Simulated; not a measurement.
## N started on an O site next to an O vacancy in monoclinic HfO2, 95 atoms, charge 0 (first site at 0.464, 0.419, 0.580 in fractions of the cell)

All numbers come from an electronic-structure code (PAW, plane waves, no spin–orbit coupling) at the single k point (¼, ¼, ¼) without its symmetry partners. The atoms were relaxed with PBEsol in a fixed cell; other functionals are single points on those atoms unless said otherwise. The valence top and gap of the host come from its small cell on a dense mesh, with the band extrema sought between the mesh points, lined up by the mean potential, PBEsol gap 3.97 eV, HSE06 gap 5.67 eV, r²SCAN gap 4.58 eV.

Cell: a = 10.192 Å, b = 10.353 Å, c = 10.541 Å, α = 90.00°, β = 99.61°, γ = 90.00°.

Nearest atoms after relaxation, from the placed atom (for vacancies from the middle of the vacant sites): Hf at 1.99 Å, Hf at 2.05 Å, Hf at 2.06 Å, O at 2.64 Å, O at 2.82 Å, O at 2.86 Å, O at 2.86 Å, O at 2.91 Å.

Chemical potentials μ are those of reference phases of the elements at zero temperature by the same functional (the usual solids, diamond for C, grey Sn, and the molecules H2, N2, O2, F2, Cl2, Br2 and S8).

| functional | E(defect) − E(host) − Σ nμ + q·E_VBM (eV) | monopole (eV) | alignment (eV) | formation energy at E_F = VBM (eV) | moment (μB) | wall time, shared host |
| --- | --- | --- | --- | --- | --- | --- |
| PBEsol | 9.84 | 0.00 | 0.00 | 9.84 | 1.0 | 9.8 s on NVIDIA GB200 (relaxation) |

Task: Estimate the formation energy and moment that HSE06 gives on these atoms.

Result: 10.08 eV at E_F = VBM, moment 1.0 μB. r²SCAN gives 10.26 eV.

HSE06 one-electron levels near the gap (the ten most localised at most), from the host's valence top:

| level (eV) | spin | filling | atoms sharing it | element of the atom with most weight |
| --- | --- | --- | --- | --- |
| -0.25 | down | 1.00 | 20.9 | O |
| -0.23 | up | 1.00 | 18.8 | O |
| -0.16 | down | 1.00 | 10.0 | N |
| -0.11 | up | 1.00 | 20.2 | O |
| 0.20 | up | 1.00 | 4.1 | N |
| 0.25 | down | 1.00 | 3.9 | N |
| 0.91 | up | 1.00 | 2.7 | N |
| 0.94 | down | 1.00 | 2.6 | N |
| 2.87 | up | 1.00 | 10.4 | Hf |
| 4.83 | down | 0.00 | 10.6 | Hf |

r²SCAN one-electron levels near the gap (the ten most localised at most), from the host's valence top:

```tsv
level (eV)	spin	filling	atoms sharing it	element of the atom with most weight
-0.28	down	1.00	14.0	N
-0.22	up	1.00	17.8	O
-0.21	down	1.00	18.8	N
-0.11	up	1.00	20.0	O
0.12	up	1.00	4.7	N
0.16	down	1.00	4.3	N
0.74	up	1.00	2.9	N
0.77	down	1.00	2.8	N
2.43	up	1.00	10.7	Hf
3.82	down	0.00	10.7	Hf
```

All elements are taken at their own reference at once; growth conditions shift these energies, within the limits that competing phases set.

One k point and a cell of this size can leave errors of several tenths of an eV in such numbers.
